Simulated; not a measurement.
**Sc3PIr4: a first pass over candidate cells**

The calculation used an electronic-structure code, DFT PBE, scalar-relativistic, plane waves, PAW. Each cell gets a short relaxation within its symmetry: 420 eV, a coarse mesh through Γ, smearing of 0.2 eV, at most 16 steps to 0.08 eV/Å and 0.8 GPa. No spin polarisation. Energies are free energies per atom, good to about 0.1 eV/atom between metallic cells, end volumes are rough, and groups of ends are read at 0.1 Å.

The candidates are structure types from databases with the species swapped and random cells on Wyckoff sites, with guessed sizes.

| # | made from | sites | V start (Å³/atom) |
| --- | --- | --- | --- |
| 1 | random sites (R-3m) | Sc 9e; P 3b; Ir 9d, 3a | 19.4 |
| 2 | random sites (P4/mmm) | Sc 2g, 1a; P 1c; Ir 4k | 20.0 |
| 3 | random sites (P6/mmm) | Sc 3g; P 1a; Ir 2d, 2c | 17.6 |
| 4 | random sites (F-43m) | Sc 4c, 4a, 4d; P 4b; Ir 16e | 16.5 |
| 5 | random sites (I-43m) | Sc 6b; P 2a; Ir 8c | 18.0 |
| 6 | Ba3SnS4 cell (Pm-3m) | Sc 3d; P 1b; Ir 1a, 3c | 18.0 |
| 7 | Zn3CdS4 cell (P-43m) | Sc 3c; P 1a; Ir 4e | 17.0 |
| 8 | Mg3MnO4 cell (Pm-3m) | Sc 3c; P 1a; Ir 3d, 1b | 13.5 |
| 9 | TaCu3S4 cell (P-43m) | Sc 3d; P 1a; Ir 4e | 18.3 |
| 10 | random sites (P6/mmm) | Sc 3g; P 1b; Ir 3f, 1a | 20.2 |
| 11 | random sites (Pm-3m) | Sc 3c; P 1b; Ir 3d, 1a | 16.0 |
| 12 | CsCd4As3 cell (P4/mmm) | Sc 2h, 1a; P 1b; Ir 4i | 16.4 |
| 13 | random sites (R-3m) | Sc 9e; P 3a; Ir 6c, 6c | 20.3 |
| 14 | random sites (I4/mmm) | Sc 4d, 2a; P 2b; Ir 8f | 17.8 |
| 15 | Ca4Cd3Au cell (P4/mmm) | Sc 2g, 1b; P 1a; Ir 2h, 2h | 19.2 |
| 16 | random sites (P4/mmm) | Sc 2f, 1c; P 1b; Ir 1a, 2e, 1d | 18.6 |
| 17 | random sites (F-43m) | Sc 4d, 4b, 4c; P 4a; Ir 16e | 17.5 |
| 18 | random sites (P6/mmm) | Sc 2d, 1b; P 1a; Ir 2c, 2e | 16.4 |
| 19 | random sites (Im-3m) | Sc 6b; P 2a; Ir 8c | 18.0 |
| 20 | random sites (I4/mmm) | Sc 4d, 2b; P 2a; Ir 8h | 16.6 |
| 21 | random sites (P6/mmm) | Sc 1b, 2e; P 1a; Ir 4h | 19.5 |
| 22 | random sites (F-43m) | Sc 4a, 4b, 4c; P 4d; Ir 16e | 16.1 |
| 23 | MgZn3S4 cell (P-43m) | Sc 3d; P 1b; Ir 4e | 17.3 |
| 24 | random sites (Pm-3m) | Sc 3d; P 1a; Ir 3c, 1b | 18.7 |

**Question.** What does the screen give?

**Answer.** The lowest end has space group P4/mmm (No. 123) and 16.0 Å³/atom; only candidate 15 reaches it. The lowest start before relaxing, candidate 19, ends close behind. 2 other ends lie within 0.1 eV/atom of it, so the top isn't resolved yet.

| # | E start (eV/atom) | E end (eV/atom) | end group | V end (Å³/atom) | finished | same end as |
| --- | --- | --- | --- | --- | --- | --- |
| 15 | 0.27 | 0.00 | P4/mmm | 16.0 | yes | - |
| 5 | 1.18 | 0.06 | I-43m | 16.2 | yes | - |
| 19 | 0.19 | 0.08 | Im-3m | 16.0 | yes | - |
| 20 | 1.54 | 0.19 | I4/mmm | 17.4 | yes | - |
| 1 | 0.53 | 0.21 | R-3m | 15.8 | yes | - |
| 12 | 1.61 | 0.40 | P4/mmm | 19.1 | yes | - |
| 24 | 0.51 | 0.51 | Pm-3m | 18.5 | yes | - |
| 11 | 0.71 | 0.51 | Pm-3m | 18.4 | yes | 24 |
| 8 | 1.42 | 0.62 | Pm-3m | 18.0 | yes | - |
| 6 | 0.64 | 0.64 | Pm-3m | 18.0 | yes | 8 |
| 14 | 0.74 | 0.64 | I4/mmm | 17.3 | yes | - |
| 10 | 0.90 | 0.65 | P6/mmm | 16.9 | yes | - |
| 9 | 1.62 | 0.71 | P-43m | 18.9 | yes | - |
| 7 | 1.95 | 0.85 | P-43m | 23.7 | yes | - |
| 23 | 1.79 | 0.85 | P-43m | 23.7 | yes | 7 |
| 13 | 1.92 | 1.05 | R-3m | 28.1 | yes | - |
| 16 | 1.23 | 1.09 | P4/mmm | 18.3 | yes | - |
| 21 | 1.81 | 1.10 | P6/mmm | 24.4 | yes | - |
| 2 | 13.44 | 1.53 | P4/mmm | 31.7 | yes | - |
| 3 | 7.25 | 1.88 | P6/mmm | 36.4 | yes | - |
| 18 | 4.57 | 1.95 | P6/mmm | 20.7 | yes | - |
| 4 | 6.77 | 2.54 | F-43m | 30.8 | yes | - |
| 22 | 7.44 | 2.54 | F-43m | 30.8 | yes | 4 |
| 17 | 5.34 | 2.54 | F-43m | 31.1 | yes | 4 |

Energies count from the lowest end; groups are read at 0.1 Å. Ends are matched loosely, so a merged end can be a slightly distorted copy, and ends listed apart can be strained forms of one structure.

Spin–orbit coupling, which can matter for Ir, is left out. The runs shown took about 47 CPU minutes on Intel(R) Xeon(R) Processor @ 2.50GHz (Skylake/Cascade Lake), a shared host. Some types were kept out of the candidates beforehand, so the set may lack a known form.
